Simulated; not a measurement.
The calculation used DFT PBE, scalar-relativistic, plane waves, PAW. All cells share a 420 eV cutoff and Γ-centred k meshes spaced at most about 0.3 Å⁻¹ (about 0.25 or finer for metals, 2π included). Spin is collinear in cells that carry moments; the others ran without spin or lost their moments.

Each guess is relaxed in cell and atoms at zero pressure, on a coarse mesh first where it starts far from rest and then on a converged one. The steps can't lower the symmetry of the start, but it can rise. Energies are static (0 K, no zero-point motion).

Two unrelaxed guesses for Li₄SiN:

A.

```xyz
6
Lattice="0.0000 3.4390 3.4390 3.4390 0.0000 3.4390 3.4390 3.4390 0.0000" Properties=species:S:1:pos:R:3 pbc="T T T"
Li    0.9368    0.9368    0.9368
Li    2.5022    2.5022    0.9368
Li    2.5022    0.9368    2.5022
Li    0.9368    2.5022    2.5022
Si    5.1584    5.1584    5.1584
N     0.0000    0.0000    0.0000
```

B.

```xyz
6
Lattice="0.0000 3.4426 3.4426 3.4426 0.0000 3.4426 3.4426 3.4426 0.0000" Properties=species:S:1:pos:R:3 pbc="T T T"
Li    4.1990    4.1990    4.1990
Li    2.6862    2.6862    4.1990
Li    2.6862    4.1990    2.6862
Li    4.1990    2.6862    2.6862
Si    0.0000    0.0000    0.0000
N     1.7213    1.7213    1.7213
```

Question: Where do they end, and which end is lower?

Answer: A ends lower, by 195 meV/atom. A: F-43m at 13.6 Å³/atom → F-43m at 20.9 Å³/atom; B: F-43m at 13.6 Å³/atom → F-43m at 12.7 Å³/atom. Counting Li or Si atoms around N (for each partner element, those within 1.25 times its shortest distance or 1.15 times the sum of covalent radii, where it is the nearest in units of that sum or under 1.3; the shortest distance is added where it exceeds 1.18 times the sum of covalent radii), the end of A has N 4 and the end of B has N 12 from 2.8 Å. End of A. Conventional cell: a = 7.940 Å. Li has 1 N at 1.75 Å, 6 Li at 2.75–2.86 Å and 3 Si at 3.30 Å; Si is surrounded by 12 Li at 3.30 Å and 4 N at 3.44 Å; N is surrounded by 4 Li at 1.75 Å and 4 Si at 3.44 Å. End of B. Conventional cell: a = 6.727 Å. Li is surrounded by 6 Li at 2.38 Å, 3 Si at 2.79 Å and 3 N at 2.79 Å; Si has 12 Li at 2.79 Å and 4 N at 2.91 Å; N is surrounded by 12 Li at 2.79 Å and 4 Si at 2.91 Å (long against the sum of covalent radii).

Ends held by symmetry can be saddle points. Neither end is the lowest form computed: that has space group P4/mmm (No. 123) and lies 0.67 eV/atom below the better end. Even the lowest of the cells shown lies +0.52 eV/atom against the elements. Another magnetic order may lie lower. Some structure types and database cells were kept out of the candidates from the start, so a known form may be missing.
